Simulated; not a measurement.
**Trial structures of BiTe₃O: starts and ends**

Computed with DFT PBE, scalar-relativistic, plane waves, PAW. Settings: cutoff 420 eV, Γ-centred meshes spaced at most about 0.3 Å⁻¹, and about 0.25 Å⁻¹ or finer for metals (2π included), Gaussian smearing. No spin polarisation in the final relaxations.

Each guess was relaxed in cell and atoms at zero pressure, within the symmetry of its start. All energies are static (0 K, no zero-point motion). Coordination counts O or Te atoms around Bi (for each partner element, those within 1.25 times its shortest distance or 1.15 times the sum of covalent radii, where it is the nearest in units of that sum or under 1.3; a plus sign parts groups by distance over the sum of covalent radii; the shortest distance is added where it exceeds 1.18 times the sum of covalent radii).

```
guess     made from  start group  V start (Å³/atom)               end group  V end (Å³/atom)  coordination at the end  gap on mesh (eV)  E over the lowest end (meV/atom)
    1   random cell       P6/mmm               29.2                  P6/mmm             31.6                   Bi 2+6                 0                                83
    2  LaSiPt3 type         P4mm               28.5                       ?                ?                        ?                 ?                                 ?
    3   Sr3PbO type        Pm-3m               30.0  Pm-3m (antiperovskite)             24.7         Bi 12 from 3.5 Å                 0                               121
    4   random cell         P4mm               32.9                    P4mm             28.0                     Bi 8                 0                                 6
    5   random cell       P4/mmm               32.3                  P4/mmm             29.1                     Bi 2                 0                                 0
```

Guess 2 as it starts:

```cif
data_structure
_symmetry_space_group_name_H-M 'P 1'
_symmetry_Int_Tables_number 1
_cell_length_a 4.7655
_cell_length_b 4.7655
_cell_length_c 6.2741
_cell_angle_alpha 90.000
_cell_angle_beta 90.000
_cell_angle_gamma 90.000
_cell_volume 142.48
loop_
_atom_site_label
_atom_site_type_symbol
_atom_site_fract_x
_atom_site_fract_y
_atom_site_fract_z
_atom_site_occupancy
Bi1 Bi 0.00000 0.00000 0.97332 1
Te1 Te 0.50000 0.00000 0.19528 1
Te2 Te 0.00000 0.50000 0.19528 1
Te3 Te 0.00000 0.00000 0.54911 1
O1 O 0.50000 0.50000 0.69522 1
```

Question: Fill in the missing row: what does this guess relax into, and where does it rank?

Answer: It ends in space group P4mm (No. 99), with a = 3.944 Å, c = 10.654 Å, 33.2 Å³/atom and no gap. It lies 214 meV/atom over the lowest end, above guess 3 and so the highest of the set. The shortest distance is 2.79 Å (Bi–O and Te–Te) in this end and 2.30 Å (Te–O) in the lowest (guess 5). This end holds Te–Te nets (shortest 2.79 Å); in the lowest (guess 5) the shortest Te–Te distance is 3.26 Å, near bonding range too.

```
Bi Te O
1.0
     3.94439    0.00000    0.00000
     0.00000    3.94439    0.00000
     0.00000    0.00000   10.65416
Bi Te O
1 3 1
Direct
  0.00000 0.00000 0.83611
  0.50000 0.00000 0.18133
  0.00000 0.50000 0.18133
  0.00000 0.00000 0.56563
  0.50000 0.50000 0.84379
```

Energies over the elements count from the elements' standard structures at the same level (O₂ as a molecule), with no fitted energy shifts.

Question: Is the lowest end bound against the elements?

Answer: Too close to call: its formation energy is 0.00 eV/atom. The formation energy is too near zero to say whether this cell lies below the elements.

The k mesh leaves some 4 meV/atom of noise in the energy of each metallic cell. No dispersion correction is applied, so the spacing and binding between layers, chains or molecules are poorly described (P4/mmm, P4mm at 28.0 Å³/atom, P4mm at 33.2 Å³/atom), and this can change margins and order among such cells. Spin–orbit coupling, which can matter for Bi and Te, is left out. In P4/mmm, P4mm at 28.0 Å³/atom, P6/mmm, Pm-3m, P4mm at 33.2 Å³/atom an odd number of electrons in the primitive cell allows no gap without spin; a larger cell or a magnetic state could open one. A magnetic state wasn't ruled out in cells without spin, among them P4/mmm, P4mm at 28.0 Å³/atom, P6/mmm, Pm-3m, P4mm at 33.2 Å³/atom. The reference form of Te is held partly by dispersion forces, which this level lacks. Cells relaxed within their symmetry can be saddle points. A lower structure may well exist outside this small set. Some types were kept out of the candidates beforehand, so the set may lack a known form.

Timing: 5 of the runs behind this (PBE cell relaxation; inputs of 5 atoms) took 42 s to 9.5 min of wall time each (median 3.3 min), on one thread of Arm Neoverse V2. Launch command: `dft run input.yaml --threads 1 --pin off --max-ram 2560MiB --backend cpu --events-out ev --progress --plain --runs-dir out`. The hosts were shared, so the times are rough. The program was a development build.
